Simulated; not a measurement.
Is this CaBr₂ structure stable?

The structure comes from a generated guess, relaxed at this level; another structure or a mixture of phases may lie lower.

Level of theory: DFT PBE, scalar-relativistic, plane waves, PAW. Cutoff 420 eV, Γ-centred 6×6×6 mesh (3-atom cell), Gaussian smearing of 0.02 eV, no spin polarisation.

```
Ca Br
1.0
    -2.15980    3.67721    3.16570
     2.15980   -3.67721    3.16570
     2.15980    3.67721   -3.16570
Ca Br
1 2
Direct
  0.34992 0.84992 0.50000
  0.98160 0.23177 0.74982
  0.48195 0.23177 0.25018
```

Energies over the elements count from the elements' standard structures at the same level, with no fitted energy shifts. The references include crystalline Br.

Q: These tests were run: energy against the elements; random kick, then relaxation without symmetry; phonons on a 2×2×2 q mesh; elastic tensor. What do they show?

A:

```
                                         test                            result
                  energy against the elements                    −1.963 eV/atom
random kick, then relaxation without symmetry                           returns
                    phonons on a 2×2×2 q mesh  imaginary modes down to 31i cm⁻¹
                               elastic tensor            least eigenvalue 5 GPa
```

It fails one test: phonons on a 2×2×2 q mesh. So it isn't even a local minimum.

The reference form of Br is held partly by dispersion forces, which this level lacks. The kick test ran on a coarse mesh. The run for the phonons used a 6×6×6 k mesh. The run for the elastic tensor used a 6×6×6 k mesh.

Wall times, where recorded: PBE single point (3 atoms), 5.8 s; PBE cell relaxation (3 atoms), 42 s; PBE phonon run, 7.1 min; PBE elastic-constant run (3 atoms), 8.6 min. They ran on one thread of Arm Neoverse V2. Launch command: `dft run input.yaml --threads 1 --pin off --max-ram 2560MiB --backend cpu --events-out ev --progress --plain --runs-dir out`. Each time covers all that its run computed. The hosts were shared, and the program was a development build.
